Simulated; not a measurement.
PdAu:

```xyz
2
Lattice="0.0000 2.4346 2.4346 2.4346 0.0000 2.4346 2.4346 2.4346 0.0000" Properties=species:S:1:pos:R:3 pbc="T T T"
Pd    0.0000    0.0000    0.0000
Au    2.4346    2.4346    2.4346
```

The cell was built by a generator and needn't be a form met in nature.

- Program: an electronic-structure code
- Task: relaxation of cell and atoms
- Functional: BLYP
- Dispersion: D3(BJ)
- Potentials or basis: built-in PAW
- Cutoff: 420 eV (not typed: the program's choice for these potentials)
- k mesh: 9 × 9 × 9
- Occupations: fermi-dirac, width 0.05 eV
- Spin: no spin polarisation

At the start: volume 14.43 Å³/atom.

Where does the relaxation end?

It ends after 9 steps and the volume is 18.76 Å³/atom (+30.0 %); space group Fm-3m (No. 225, to 0.05 Å).

Step by step:
```tsv
step	energy change (eV)	largest force (eV/Å)	volume (Å³)
1	0.0000	0.0000	28.86
2	-1.1400	0.0000	33.29
3	-1.3459	0.0000	35.79
4	-1.3738	0.0000	37.02
5	-1.3746	0.0000	37.30
6	-1.3866	0.0000	37.30
7	-1.3871	0.0000	37.50
8	-1.3871	0.0000	37.52
9	-1.3872	0.0000	37.52
```

Final structure:
```xyz
2
Lattice="0.0000 2.6572 2.6572 2.6572 0.0000 2.6572 2.6572 2.6572 0.0000" Properties=species:S:1:pos:R:3 pbc="T T T"
Pd    0.0000    0.0000    0.0000
Au    2.6572    2.6572    2.6572
```

Caveat: the volume moved by over 15 %; the plane-wave basis is chosen anew once the cell has moved, so the energies of steps on either side of that aren't comparable; pairwise dispersion overbinds metals, which lowers pressure and volume; the PAW data sets come from PBE, with cores solved anew for the run's functional, which leaves a small shift of forces and pressure.

Cost: the BLYP+D3(BJ) cell relaxation behind this (2 atoms in its input) took 8.8 s of wall time on 2 threads of Arm Neoverse V1, with a peak memory of 0.33 GiB. Command: `dft run input.yaml --threads 2 --pin off --max-ram 5632MiB --backend cpu --events-out ev --progress --plain --runs-dir out`. The host was shared, so the time is rough. The program was a development build.
